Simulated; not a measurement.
Input and output of a band-structure calculation on a MoS2 bilayer, stacking AA (a PAW code, PBE). The cell was relaxed beforehand with r2SCAN+rVV10.

```yaml
crystal:
  lattice:
    - [3.1715134093, 0.0, 0.0]
    - [-1.5857567047, 2.7466111809, 0.0]
    - [0.0, 0.0, 43.3800358432]
  atoms:
    - { symbol: Mo, position: [0.3333333333, 0.6666666667, 0.2440303519] }
    - { symbol: S, position: [0.6666666667, 0.3333333333, 0.2799013516] }
    - { symbol: S, position: [0.6666666667, 0.3333333333, 0.2081633878] }
    - { symbol: Mo, position: [0.3333333333, 0.6666666667, 0.4014278515] }
    - { symbol: S, position: [0.6666666667, 0.3333333333, 0.4372948156] }
    - { symbol: S, position: [0.6666666667, 0.3333333333, 0.3655568518] }
  periodic: [true, true, false]
kpoints:
  mp_grid: { grid: [12, 12, 1] }
  band_path:
    path:
      - [0, 0, 0]
      - [0.5, 0, 0]
      - [0.3333333333333, 0.3333333333333, 0]
      - [0, 0, 0]
    npoints: 10
hamiltonian:
  xc: pbe
scf:
  occupations: { method: fermi_dirac, width: 0.02 }
  n_extra_bands: 5
output:
  forces: true
  stress: true
  eigenvalues: true
```

Some lines of the output have been replaced by numbered gaps.
```
scf.n_extra_bands = 5 over 26 filled bands (N_el = 52.0): the run solves 31 bands
Functional definition: PBE
Crystal: 6 atoms, lattice volume = 377.880 Å³
Basis set: ecut = 420 eV, 7381 PW (Γ)
Symmetry: 12 space group operations
Space group: P-6m2 (ITA 187)
k-points: 19 of 144 (time reversal used)
Free energy (F): -13525.605371 eV
[1]
--- Forces (eV/Å), atoms counted from 1 ---
  atom   1  Mo      0.00000      0.00000    -0.01227
  atom   2  S       0.00000      0.00000      0.13988
  atom   3  S       0.00000      0.00000    -0.21229
  atom   4  Mo      0.00000      0.00000      0.01227
  atom   5  S       0.00000      0.00000      0.21229
  atom   6  S       0.00000      0.00000    -0.13988
--- 2D stress c σ (N/m, compression-positive) ---
[2]
--- Band table (eV; the first three rows and the last of 19) ---
[3]
```

The rows of the band table are 0: (0, 0, 0) = Γ, 1: (0, 0.083, 0), 2: (0, 1/6, 0), 18: (1/3, 1/3, 0) = K.

Problem. What stood in the gaps? They hold the Fermi energy and the band table, the stress.

Solution.
```
[1]
Fermi energy:    -4.992174 eV
[2]
        2.275459       0.000000       0.000000
        0.000000       2.275459       0.000000
        0.000000       0.000000       0.000000
  P = ½ c Tr σ = 2.2755 N/m
[3]
  k-point 0: bands = […, -7.4636, -7.4579, -7.4579, -7.4380, -6.0900, -5.7006, -3.1600, -3.1600, -3.1373, -3.1373, …]
  k-point 1: bands = […, -7.6289, -7.6228, -7.2484, -6.9664, -6.1218, -5.7808, -3.3102, -3.2647, -3.1991, -3.0953, …]
  k-point 2: bands = […, -8.0180, -8.0112, -7.1897, -6.8581, -6.3088, -6.0947, -3.7189, -3.5044, -3.3693, -3.2930, …]
  k-point 18: bands = […, -8.8624, -8.7939, -8.2257, -7.9514, -5.9760, -5.9493, -4.2595, -4.2566, -2.9671, -2.7546, …]
```
The trailing digits, and the zero of the energies, depend on the potentials and thresholds.

The PBE gap is indirect, 1.44 eV (Γ to K), below the direct gap of 1.69 eV at K. Edges are sought over the mesh and the listed points. The mean in-plane stress at these positions is +2.28 N/m, compression counted positive. The largest force is 0.21 eV/Å.

Command: `dft run input.yaml --threads 4 --pin off --max-ram 7372MiB --backend cpu --events-out ev --progress --plain --runs-dir out`.

Problem. It took 10 s on 4 threads of Arm Neoverse V2 (shared host), load about 0.5 per core. What peak of host memory did it reach?

Solution. About 0.72 GiB.

The calculation is spin-unpolarised, and the structure need not be a phase that has been made.

The runs are scalar-relativistic, without spin-orbit coupling.
